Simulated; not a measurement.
Formation energy of LuSe, relaxed from a PbO-type start to space group Pm-3m (read at 0.02 Å)

Level of theory: DFT, PBE, scalar-relativistic, no spin polarisation; plane waves to 420 eV with PAW datasets, Γ-centred 8×8×10 mesh, 0.05 eV Gaussian smearing; PAW files: the program's generated set soft_2.

This is a trial structure; measured cells of the compound in the Crystallography Open Database are in space group Fm-3m (rock salt).

The structure is cubic, space group Pm-3m (No. 221). The conventional cell has a = 3.489 Å, b = 3.489 Å, c = 3.489 Å, α = 90.00°, β = 90.00°, γ = 90.00°. Lu (site symmetry m-3m) has 8 Se at 3.02 Å as nearest neighbours. Se (site symmetry m-3m) has 8 Lu at 3.02 Å as nearest neighbours. (Neighbours are counted to 15 % beyond the shortest distance.)

The elements were computed in their standard states with the same datasets, cutoff and functional. Absolute energies hang on the potentials; compare differences alone.

Energy of the relaxed cell (4 atoms, smearing extrapolated to zero): -40408.143 eV. Elements, in eV/atom: Lu -14732.426, Se -5469.079.

Question: What is the formation energy?

Answer: [-40408.143 − (2 × -14732.426 + 2 × -5469.079)] / 4 = -1.28 eV/atom, or -124 kJ per mole of atoms.

The value is for 0 K, without zero-point energy. Uncorrected semilocal values for oxides, chalcogenides and halides often miss by tenths of an eV an atom. A negative value shows stability against the elements alone, not against other compounds or structures.

A formal count (Lu³⁺, Se²⁻) leaves 1 electron a formula unit beyond the anions' closed shells. It goes into the bands above the anion p states, which fits the metal found.

Spin–orbit coupling, which matters for such heavy elements, is left out.

Cost: the PBE single point behind this (4 atoms in its input) took 65 s of wall time on 2 threads of Arm Neoverse V1, with a peak memory of 0.9 GiB. Launch command: `dft run input.yaml --threads 2 --pin off --max-ram 2662MiB --backend cpu --events-out ev --progress --plain --runs-dir out`. The host was shared with other jobs. The program was a development build.
